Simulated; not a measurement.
Here is an unrelaxed guess for AlB3Sb4.

```yaml
crystal:
  lattice:
    - [-2.70964, 2.70964, 5.41927]
    - [2.70964, -2.70964, 5.41927]
    - [2.70964, 2.70964, -5.41927]
  atoms:
    - { symbol: Al, position: [0.00000, 0.00000, 0.00000] }
    - { symbol: B, position: [0.50000, 0.50000, 0.00000] }
    - { symbol: B, position: [0.75000, 0.25000, 0.50000] }
    - { symbol: B, position: [0.25000, 0.75000, 0.50000] }
    - { symbol: Sb, position: [0.62500, 0.62500, 0.50000] }
    - { symbol: Sb, position: [0.12500, 0.12500, 0.50000] }
    - { symbol: Sb, position: [0.87500, 0.37500, 0.00000] }
    - { symbol: Sb, position: [0.37500, 0.87500, 0.00000] }
```

Level of theory: DFT PBE, scalar-relativistic, plane waves, PAW. Settings: cutoff 420 eV, Γ-centred mesh 4×4×4 on the computed 8-atom cell, Gaussian smearing of 0.10 eV; no spin polarisation.

The zero of energy is the elements' standard structures at the same level; no fitted shifts are applied.

Problem. How far from equilibrium is it?

Solution. The pressure is 8.1 GPa (the mean over three directions, positive in compression), the largest force is 4.07 eV/Å, and the energy is +0.57 eV/atom against the elements. The shortest distance is 2.35 Å.

Problem. Is it a good guess?

Solution. A rough one: relaxing gains about 0.21 eV/atom in 9 ionic steps and ends at +0.359 eV/atom on the finer mesh. The symmetry stays I-42m (No. 121). The volume per atom grows by 5.8 %, from 19.9 to 21.0 Å³. The shortest distance goes from 2.35 Å (Al–Sb and B–Sb) to 2.30 Å (B–Sb). Conventional cell: a = 5.536 Å, c = 10.986 Å. Al has 4 Sb at 2.59 Å; B on a site of symmetry -42m is surrounded by 4 Sb at 2.30 Å; Sb is surrounded by 3 B at 2.30–2.35 Å and 1 Al at 2.59 Å; 1 more site not described.

The last run used a 10×10×10 mesh for its 8-atom cell and Gaussian smearing of 0.01 eV. Spin–orbit coupling, which can matter for Sb, is left out. The relaxation can't lower the symmetry of the start, and the grade says only how near the guess is to its own end. Symmetry constrained the relaxation, so the result can be a saddle point.

Wall-clock times with 8 atoms in the input, where recorded: PBE single point, 13 s; PBE cell relaxation (2 runs), 78 s to 8.6 min each. They ran on one thread of Intel Xeon at 2.5 GHz (Skylake/Cascade Lake). Launch command: `dft run input.yaml --threads 1 --pin off --max-ram 2560MiB --backend cpu --events-out ev --progress --plain --runs-dir out`. The times give a sense of scale, and aren't a controlled comparison. The hosts were shared with other jobs. The program was a development build.
